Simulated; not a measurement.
All numbers below come from DFT PBE, scalar-relativistic, plane waves, PAW. All cells share a 420 eV cutoff and Γ-centred k meshes spaced at most about 0.3 Å⁻¹ (about 0.25 or finer for metals, 2π included). No spin polarisation in the final relaxations.

Each of these unrelaxed guesses is relaxed in cell and atoms within its symmetry. A guess keeps its type if space group and coordination stay and the shape of the cell changes little (axis ratios within about 15 %, angles within 6°); the volume may change.

1. Si4Sn

```cif
data_structure
_symmetry_space_group_name_H-M 'R-3m:H'
_symmetry_Int_Tables_number 166
_cell_length_a 2.9292
_cell_length_b 2.9292
_cell_length_c 35.8748
_cell_angle_alpha 90.000
_cell_angle_beta 90.000
_cell_angle_gamma 120.000
_cell_volume 266.57
loop_
_atom_site_label
_atom_site_type_symbol
_atom_site_symmetry_multiplicity
_atom_site_Wyckoff_symbol
_atom_site_fract_x
_atom_site_fract_y
_atom_site_fract_z
_atom_site_occupancy
Si1 Si 6 c 0.33333 0.66667 0.06667 1
Si2 Si 6 c 0.00000 0.00000 0.20000 1
Sn1 Sn 3 a 0.00000 0.00000 0.00000 1
```

2. ZrSiRu4

```cif
data_structure
_symmetry_space_group_name_H-M 'F-43m'
_symmetry_Int_Tables_number 216
_cell_length_a 6.8854
_cell_length_b 6.8854
_cell_length_c 6.8854
_cell_angle_alpha 90.000
_cell_angle_beta 90.000
_cell_angle_gamma 90.000
_cell_volume 326.43
loop_
_atom_site_label
_atom_site_type_symbol
_atom_site_symmetry_multiplicity
_atom_site_Wyckoff_symbol
_atom_site_fract_x
_atom_site_fract_y
_atom_site_fract_z
_atom_site_occupancy
Zr1 Zr 4 b 0.50000 0.00000 0.00000 1
Si1 Si 4 d 0.25000 0.25000 0.75000 1
Ru1 Ru 16 e 0.37596 0.37596 0.12404 1
```

Question: Which guesses survive the relaxation?

Answer: Guess 2 keeps its type.

```tsv
guess	kept	start group	end group	V start (Å³/atom)	V end	b/a and c/a, end over start	nearest neighbours start	nearest neighbours end
1	no	R-3m	R-3m	17.8	19.1	1.00, 0.51	Si 12, Sn 12	Si 3/6, Sn 6
2	yes	F-43m	F-43m	13.6	15.7	1.00, 1.00	Ru 6, Si 16, Zr 16	Ru 6, Si 16, Zr 16
```

Neighbours count within 15 % of an atom's shortest distance; end groups are read at 0.02 Å (0.05 Å in metals).

Cells relaxed within their symmetry can be saddle points.

In counts of neighbours, a slash parts the counts of unlike sites.

Cost: of two of the runs behind this (PBE cell relaxation; inputs of 5 to 6 atoms), the shorter needed 57 s of wall time and the longer 4.3 min, on one thread of Intel Xeon Platinum 8259CL (Skylake/Cascade Lake) or Intel Xeon Platinum 8488C (Sapphire Rapids). Launch command: `dft run input.yaml --threads 1 --pin off --max-ram 2560MiB --backend cpu --events-out ev --progress --plain --runs-dir out`. The hosts were shared, so the times are rough. The program was a development build.
